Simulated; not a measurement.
Computed with DFT PBE, scalar-relativistic, plane waves, PAW. All cells share a 420 eV cutoff and Γ-centred k meshes spaced at most about 0.3 Å⁻¹ (about 0.25 or finer for metals, 2π included). Spin is collinear in cells that carry moments; the others ran without spin or lost their moments.

Temperature and zero-point effects are left out.

Compare these two cells of VMoS4, each relaxed at this level.

A. (no moments)

```cif
data_structure
_symmetry_space_group_name_H-M 'P-3m1'
_symmetry_Int_Tables_number 164
_cell_length_a 3.1882
_cell_length_b 3.1882
_cell_length_c 13.5799
_cell_angle_alpha 90.000
_cell_angle_beta 90.000
_cell_angle_gamma 120.000
_cell_volume 119.54
loop_
_atom_site_label
_atom_site_type_symbol
_atom_site_symmetry_multiplicity
_atom_site_Wyckoff_symbol
_atom_site_fract_x
_atom_site_fract_y
_atom_site_fract_z
_atom_site_occupancy
V1 V 1 a 0.00000 0.00000 0.00000 1
Mo1 Mo 1 b 0.00000 0.00000 0.50000 1
S1 S 2 d 0.66667 0.33333 0.38324 1
S2 S 2 d 0.66667 0.33333 0.89212 1
```

B. (parallel moments up to 0.8 μB)

```cif
data_structure
_symmetry_space_group_name_H-M 'P-6m2'
_symmetry_Int_Tables_number 187
_cell_length_a 3.1834
_cell_length_b 3.1834
_cell_length_c 13.9701
_cell_angle_alpha 90.000
_cell_angle_beta 90.000
_cell_angle_gamma 120.000
_cell_volume 122.61
loop_
_atom_site_label
_atom_site_type_symbol
_atom_site_symmetry_multiplicity
_atom_site_Wyckoff_symbol
_atom_site_fract_x
_atom_site_fract_y
_atom_site_fract_z
_atom_site_occupancy
V1 V 1 f 0.66667 0.33333 0.50000 1
Mo1 Mo 1 c 0.33333 0.66667 0.00000 1
S1 S 2 h 0.33333 0.66667 0.60645 1
S2 S 2 i 0.66667 0.33333 0.11183 1
```

Question: Which would you expect to be lower, and how large is the difference?

Answer: B is lower, by 148 meV/atom. A has space group P-3m1 (No. 164), 19.9 Å³/atom and no gap on its mesh; B has V and Mo ordered on 2H molybdenite sites, space group P-6m2 (No. 187), 20.4 Å³/atom and no gap. Their magnetic states differ too, which can make part of the margin. In A, V is surrounded by 6 S at 2.35 Å; Mo is surrounded by 6 S at 2.43 Å; around S on its first site lie 3 Mo at 2.43 Å; 1 more site not described. In B, V has 6 S at 2.36 Å; Mo is surrounded by 6 S at 2.41 Å; S on its first site is surrounded by 3 V at 2.36 Å; 1 more site not described. Both come from invented guesses.

Weakly bound directions are ill-defined at this level, which has no dispersion term (P-3m1, P-6m2), and this can change margins and order among such cells. No Hubbard U is applied to the 3d shell of V. Another magnetic order may lie lower. Cells relaxed within their symmetry can be saddle points.
